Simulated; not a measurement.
Computed with DFT PBE, scalar-relativistic, plane waves, PAW. All cells share a 420 eV cutoff and Γ-centred k meshes spaced at most about 0.3 Å⁻¹ (2π included). No spin polarisation.

All energies are static (0 K, no zero-point motion).

Two relaxed structures of YAl₅N₆:

A. Space group P-3m1 (No. 164), trigonal, a = 2.990 Å, c = 14.665 Å. Y has 6 N at 2.31 Å, 6 Y at 2.99 Å and 6 Al at 3.16 Å; Al on a site of symmetry 3m has 6 N at 2.08 Å; Al on a second site of symmetry 3m has 6 N at 2.06–2.09 Å, 9 Al at 2.91–2.99 Å and 3 Y at 3.16 Å; Al on a site of symmetry -3m has 6 N at 2.08 Å; N on its first site has 6 Al at 2.08–2.09 Å; 2 more sites not described.

B. Space group P4/mmm (No. 123), tetragonal, a = 3.082 Å, c = 12.461 Å. Y has 4 N at 2.18 Å, 2 N at 2.36 Å, 4 Y at 3.08 Å and 8 Al at 3.19 Å; Al on a site of symmetry 4mm has 2 N at 1.94 Å and 4 N at 2.18 Å; Al on a second site of symmetry 4mm has 1 N at 1.95 Å, 4 N at 2.18 Å, 1 N at 2.33 Å, 8 Al at 2.93–3.08 Å and 4 Y at 3.19 Å; Al on a site of symmetry 4/mmm is surrounded by 2 N at 1.95 Å and 4 N at 2.18 Å; around N on a site of symmetry 4mm lie 1 Al at 1.94 Å, 4 Al at 2.18 Å and 1 Y at 2.36 Å; 3 more sites not described.

Problem. Which would you expect to be lower, and how large is the difference?

Solution. A is lower, by 66 meV/atom. A has Y and Al ordered on rock salt sites, space group P-3m1 (No. 164), 9.5 Å³/atom and a gap of 0.34 eV on its mesh; B has Y and Al ordered on rock salt sites, space group P4/mmm (No. 123), 9.9 Å³/atom and a gap of 0.68 eV. Counting N atoms around Al and Y (those within 1.25 times the shortest such distance or 1.15 times the sum of covalent radii; a plus sign parts nearer from farther groups; a slash parts the counts of unlike sites), A has Y 6, Al 6 and B has Y 6, Al 1+5/2+4. The denser one is the lower, and pressure would at first widen the difference. Both come from invented guesses. The lowest form computed isn't among them: it has Y and Al ordered on wurtzite sites, space group P31m (No. 157), 11.7 Å³/atom and lies 232 meV/atom below the best shown.

Kohn–Sham gaps at this level usually fall short of measured ones. Cells relaxed within their symmetry can be saddle points. Some structure types and database cells were kept out of the candidates from the start, so a known form may be missing.
